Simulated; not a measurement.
Geometry optimisation: input, command and trajectory.

```yaml
crystal:
  lattice:
    - [0.0, 2.4669936656, 2.4669936656]
    - [2.4669936656, 0.0, 2.4669936656]
    - [2.4669936656, 2.4669936656, 0.0]
  atoms:
    - { symbol: Mg, position: [0.0, 0.0, 0.0] }
    - { symbol: Rh, position: [0.5, 0.5, 0.5] }
basis:
  ecutwfc: 420
kpoints:
  mp_grid: { grid: [6, 6, 6] }
hamiltonian:
  xc: pbe
scf:
  occupations: { method: gaussian, width: 0.1 }
  lower_state_search: "off"
output:
  forces: true
  stress: true
  eigenvalues: true
relax:
  adjacent_minimum: "off"
  f_tol: 0.04
  max_steps: 70
  cell: { stress_tol: 0.4 }
```

```bash
dft run input.yaml --threads 1 --pin off --max-ram 2560MiB --backend cpu --events-out ev --progress --plain --runs-dir out
```

Computed with DFT PBE, scalar-relativistic, plane waves, PAW.

Of 5 frames 5 are shown, positions in Å and forces in eV/Å; the SCF threshold varies from step to step. Steps run on the plane waves of an earlier cell, with a Pulay correction in the pressure. The basis is chosen afresh for the last frame, the zero of the energies, and at times for earlier ones too; energy and pressure step there, also at an unchanged geometry.

```xyz
2
Lattice="0.0000 2.4670 2.4670 2.4670 0.0000 2.4670 2.4670 2.4670 0.0000" Properties=species:S:1:pos:R:3:forces:R:3 pbc="T T T" step=1 free_energy_over_end_meV_per_atom=98.01 pressure_GPa=15.86
Mg    0.0000    0.0000    0.0000    0.0000    0.0000    0.0000
Rh    2.4670    2.4670    2.4670    0.0000    0.0000    0.0000
2
Lattice="0.0000 2.5459 2.5459 2.5459 0.0000 2.5459 2.5459 2.5459 0.0000" Properties=species:S:1:pos:R:3:forces:R:3 pbc="T T T" step=2 free_energy_over_end_meV_per_atom=9.82 pressure_GPa=4.15
Mg    0.0000    0.0000    0.0000    0.0000    0.0000    0.0000
Rh    2.5459    2.5459    2.5459    0.0000    0.0000    0.0000
2
Lattice="0.0000 2.5763 2.5763 2.5763 0.0000 2.5763 2.5763 2.5763 0.0000" Properties=species:S:1:pos:R:3:forces:R:3 pbc="T T T" step=3 free_energy_over_end_meV_per_atom=1.00 pressure_GPa=0.76
Mg    0.0000    0.0000    0.0000    0.0000    0.0000    0.0000
Rh    2.5763    2.5763    2.5763    0.0000    0.0000    0.0000
2
Lattice="0.0000 2.5833 2.5833 2.5833 0.0000 2.5833 2.5833 2.5833 0.0000" Properties=species:S:1:pos:R:3:forces:R:3 pbc="T T T" step=4 free_energy_over_end_meV_per_atom=0.69 pressure_GPa=0.05
Mg    0.0000    0.0000    0.0000    0.0000    0.0000    0.0000
Rh    2.5833    2.5833    2.5833    0.0000    0.0000    0.0000
2
Lattice="0.0000 2.5833 2.5833 2.5833 0.0000 2.5833 2.5833 2.5833 0.0000" Properties=species:S:1:pos:R:3:forces:R:3 pbc="T T T" step=5 free_energy_over_end_meV_per_atom=0.00 pressure_GPa=0.08
Mg    0.0000    0.0000    0.0000    0.0000    0.0000    0.0000
Rh    2.5833    2.5833    2.5833    0.0000    0.0000    0.0000
```

The start puts this composition into another compound's structure type, which needn't suit it. At the end the space group is Fm-3m (tolerance 0.05 Å).

The run took 2.1 s on 1 thread of Intel(R) Xeon(R) 6975P-C (Granite Rapids), with other jobs on the host, peak memory 0.32 GiB.

The k mesh is coarse.